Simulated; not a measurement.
All numbers below come from DFT PBE, scalar-relativistic, plane waves, PAW. Settings: cutoff 420 eV, Γ-centred meshes spaced at most about 0.3 Å⁻¹, and about 0.25 Å⁻¹ or finer for metals (2π included), Gaussian smearing. No spin polarisation.

Temperature and zero-point effects are left out.

Compare these two cells of Sn5As3, each relaxed at this level.

A.

Space group P4/mmm (No. 123). a = 3.654 Å, b = 3.654 Å, c = 14.932 Å, α = 90.00°, β = 90.00°, γ = 90.00°
```
atom  site  symmetry       x       y       z
  Sn    2g       4mm  0.0000  0.0000  0.8523
  Sn    2g       4mm  0.0000  0.0000  0.3879
  Sn    1c     4/mmm  0.5000  0.5000  0.0000
  As    2h       4mm  0.5000  0.5000  0.2350
  As    1d     4/mmm  0.5000  0.5000  0.5000
```

B.

Space group P4/mmm (No. 123). a = 3.626 Å, b = 3.626 Å, c = 15.107 Å, α = 90.00°, β = 90.00°, γ = 90.00°
| atom | site | symmetry | x | y | z |
| --- | --- | --- | --- | --- | --- |
| Sn | 2g | 4mm | 0.0000 | 0.0000 | 0.2282 |
| Sn | 2h | 4mm | 0.5000 | 0.5000 | 0.6101 |
| Sn | 1a | 4/mmm | 0.0000 | 0.0000 | 0.0000 |
| As | 2h | 4mm | 0.5000 | 0.5000 | 0.1293 |
| As | 1b | 4/mmm | 0.0000 | 0.0000 | 0.5000 |

Problem. Which placement of the atoms is lower in energy, and by how much?

Solution. B is lower, by 22 meV/atom. The two share one framework of sites and differ in which element sits where. A has space group P4/mmm (No. 123), 24.9 Å³/atom and no gap on its mesh; B has space group P4/mmm (No. 123), 24.8 Å³/atom and no gap. Counting As atoms around Sn (those within 1.25 times the shortest such distance or 1.15 times the sum of covalent radii; the shortest distance is added where it is long for a bond; a slash parts the counts of unlike sites), A has Sn 2 from 3.5 Å/4/4+4 from 3.1 Å and B has Sn 4/4 from 3.1 Å/8 from 3.2 Å. Even the lower one lies +0.09 eV/atom against the reference forms of the elements (uncorrected), so neither is stable at this level. In A, Sn on a site of symmetry 4mm is surrounded by 4 As at 2.89 Å and 9 Sn at 3.40–3.65 Å; Sn on a second site of symmetry 4mm is surrounded by 4 As at 3.08 Å, 1 Sn at 3.35 Å, 4 As at 3.45 Å and 5 Sn at 3.59–3.65 Å; around As on a site of symmetry 4mm lie 4 Sn at 2.89 Å, 5 Sn at 3.45–3.51 Å, 4 As at 3.65 Å and 1 As at 3.96 Å; 2 more sites not described. In B, Sn on a site of symmetry 4mm has 4 As at 2.97 Å and 9 Sn at 3.45–3.63 Å; Sn on a second site of symmetry 4mm has 4 As at 3.06 Å, 1 Sn at 3.33 Å, 8 Sn at 3.54–3.63 Å and 1 As at 3.94 Å; As on a site of symmetry 4mm is surrounded by 4 Sn at 2.97 Å, 4 Sn at 3.22 Å, 4 As at 3.63 Å, 1 As at 3.91 Å and 1 Sn at 3.94 Å; 2 more sites not described. Both come from invented guesses. The lowest form computed isn't among them: it has space group Pm-3m (No. 221), 25.7 Å³/atom and lies 86 meV/atom below the best shown.

The k mesh leaves some 4 meV/atom of noise in the energy of each metallic cell. No dispersion correction is applied, so the spacing and binding between layers, chains or molecules are poorly described (P4/mmm at 24.8 Å³/atom), and this can change margins and order among such cells. In P4/mmm at 24.9 Å³/atom, P4/mmm at 24.8 Å³/atom an odd number of electrons in the primitive cell allows no gap without spin; a larger cell or a magnetic state could open one.
